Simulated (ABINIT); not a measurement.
Something may be wrong with this ABINIT 10.8.3 (patched build) calculation of Al2Cl.

File run.abi:

```
# Datasets
ndtset 2

# Pseudopotentials
pp_dirpath "./"
pseudos "Al.upf, Cl.upf"

# Structure
acell 4.1897788832 4.1897788832 4.1897788832 Angstrom
rprim
     0.0000000000     0.7071067812     0.7071067812
     0.7071067812     0.0000000000     0.7071067812
     0.7071067812     0.7071067812     0.0000000000
ntypat 2
znucl 13 17
natom 3
typat 1 1 2
xred
            1/4            1/4            1/4
            3/4            3/4            3/4
            0.0            0.0            0.0

# Plane-wave basis
ecut 28.0

# k points
ngkpt 4 4 4
nshiftk 4
shiftk
     0.5000000000     0.5000000000     0.5000000000
     0.5000000000     0.0000000000     0.0000000000
     0.0000000000     0.5000000000     0.0000000000
     0.0000000000     0.0000000000     0.5000000000

# Exchange and correlation
ixc 41

# Bands and occupations
nband 15
occopt 3
tsmear 0.00183747

# SCF cycle
nstep 75

# Output
prteig 0
prtebands 0
prtwf 0
prtden 0
prtpot 0

# Dataset 1: ground state
kptopt1 1
tolvrs1 1.0e-15
prtwf1 1
tolwfr1 1.0e-14
nbdbuf1 4
nline1 6

# Dataset 2: atomic displacements at q = 0.5 0.0 0.5
rfphon2 1
rfatpol2 1 3
rfdir2 1 1 1
getwfk2 1
kptopt2 3
nqpt2 1
qpt2 1/2 0.0 1/2
tolvrs2 1.0e-9
```

Potentials or basis: PseudoDojo NC SR LDA v0.4 stringent.

Run with:

```bash
$ abinit run.abi > log 2>&1
```

run.abo:

```text
.Version 10.8.3 of ABINIT
 DATASET    1 : space group Fm -3 m (#225); Bravais cF (face-center cubic)
================================================================================
 Values of the parameters that define the memory need for DATASET  1.
     intxc =       0    ionmov =       0      iscf =       7    lmnmax =       6
     lnmax =       6     mgfft =      40  mpssoang =       3    mqgrid =    3001
     natom =       3  nloc_mem =       1    nspden =       1   nspinor =       1
    nsppol =       1      nsym =      48    n1xccc =    2501    ntypat =       2
    occopt =       3   xclevel =       2
       mpw =        2508          nfft =       64000          nkpt =          10
[... 90 lines left out ...]

 chkinp: Checking input parameters for consistency, jdtset=   2.

 chkint_prt: ERROR -
 Context: the value of the variable response is 1.
  The value of the input variable ixc is 41, while it must be
  equal to one of the following: 0 1 2 3 4 5 6 7 8 9 11 12 14 15 23 24 51
  or it must be smaller or equal to 0.
  Action: you should change the input variables ixc or response.

--- !ERROR
message: |
    Response functions hold no Fock operator. Action: differences of forces, or a functional without exact exchange.
...

--- !ERROR
message: |
    Checking consistency of input data against itself gave 2 inconsistencies.
    The details of the problems can be FOUND ABOVE (or in output or log file), in an earlier WARNING.
    In parallel, the details might not even be printed there. Then, try running in sequential to see the details.
    Also, try to run abinit in sequential in dry-run mode with e.g., `abinit INPUT -d` to detect problems in the INPUT.
...
```

Q: Diagnose the run.

A: The input was rejected before any iteration. The input holds a flaw that was put in on purpose: hybrid functional in a response run (ixc = 41).

The ABINIT run behind this lasted 0.26 s of wall time on one thread of Arm Neoverse V1. The host was shared with other jobs.
